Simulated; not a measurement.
Theory: DFT PBE, scalar-relativistic, plane waves, PAW. Settings: cutoff 420 eV, Γ-centred meshes spaced at most about 0.3 Å⁻¹ (2π included), Gaussian smearing. No spin polarisation.

Temperature and zero-point effects are left out.

Question: Order these relaxed structures of CaS by energy, lowest first, with the energy over the lowest of them.
A.

```cif
data_structure
_symmetry_space_group_name_H-M 'P6_3/mmc'
_symmetry_Int_Tables_number 194
_cell_length_a 3.9713
_cell_length_b 3.9713
_cell_length_c 6.9206
_cell_angle_alpha 90.000
_cell_angle_beta 90.000
_cell_angle_gamma 120.000
_cell_volume 94.52
loop_
_atom_site_label
_atom_site_type_symbol
_atom_site_symmetry_multiplicity
_atom_site_Wyckoff_symbol
_atom_site_fract_x
_atom_site_fract_y
_atom_site_fract_z
_atom_site_occupancy
Ca1 Ca 2 a 0.00000 0.00000 0.00000 1
S1 S 2 d 0.66667 0.33333 0.25000 1
```

B.

```cif
data_structure
_symmetry_space_group_name_H-M 'Pm-3m'
_symmetry_Int_Tables_number 221
_cell_length_a 3.4882
_cell_length_b 3.4882
_cell_length_c 3.4882
_cell_angle_alpha 90.000
_cell_angle_beta 90.000
_cell_angle_gamma 90.000
_cell_volume 42.44
loop_
_atom_site_label
_atom_site_type_symbol
_atom_site_symmetry_multiplicity
_atom_site_Wyckoff_symbol
_atom_site_fract_x
_atom_site_fract_y
_atom_site_fract_z
_atom_site_occupancy
Ca1 Ca 1 b 0.50000 0.50000 0.50000 1
S1 S 1 a 0.00000 0.00000 0.00000 1
```

C.

```cif
data_structure
_symmetry_space_group_name_H-M 'Pm'
_symmetry_Int_Tables_number 6
_cell_length_a 5.7249
_cell_length_b 4.0362
_cell_length_c 7.1953
_cell_angle_alpha 90.000
_cell_angle_beta 112.968
_cell_angle_gamma 90.000
_cell_volume 153.08
loop_
_atom_site_label
_atom_site_type_symbol
_atom_site_symmetry_multiplicity
_atom_site_Wyckoff_symbol
_atom_site_fract_x
_atom_site_fract_y
_atom_site_fract_z
_atom_site_occupancy
Ca1 Ca 1 b 0.81817 0.50000 0.45942 1
Ca2 Ca 1 b 0.59037 0.50000 0.84511 1
Ca3 Ca 1 a 0.22590 0.00000 0.13045 1
S1 S 1 b 0.11145 0.50000 0.86432 1
S2 S 1 a 0.75119 0.00000 0.15784 1
S3 S 1 a 0.50292 0.00000 0.54287 1
```

Answer: A (0 meV/atom), C (110 meV/atom), B (284 meV/atom). Forms: A nickel arsenide type, P6_3/mmc; C Pm; B caesium chloride type, Pm-3m. Counting S atoms around Ca (those within 1.25 times the shortest such distance or 1.15 times the sum of covalent radii; a slash parts the counts of unlike sites): A has Ca 6; C has Ca 5/6; B has Ca 8. All come from invented guesses. Shaken at random and relaxed again, A came back. The lowest form computed isn't among them: it has the rock salt type, space group Fm-3m (No. 225), 23.3 Å³/atom, is reached from a cell as deposited in COD and lies 90 meV/atom below the best shown.

Cells without such a test can be saddle points. Some candidate types were left out of the draw beforehand, so a known form may be missing.
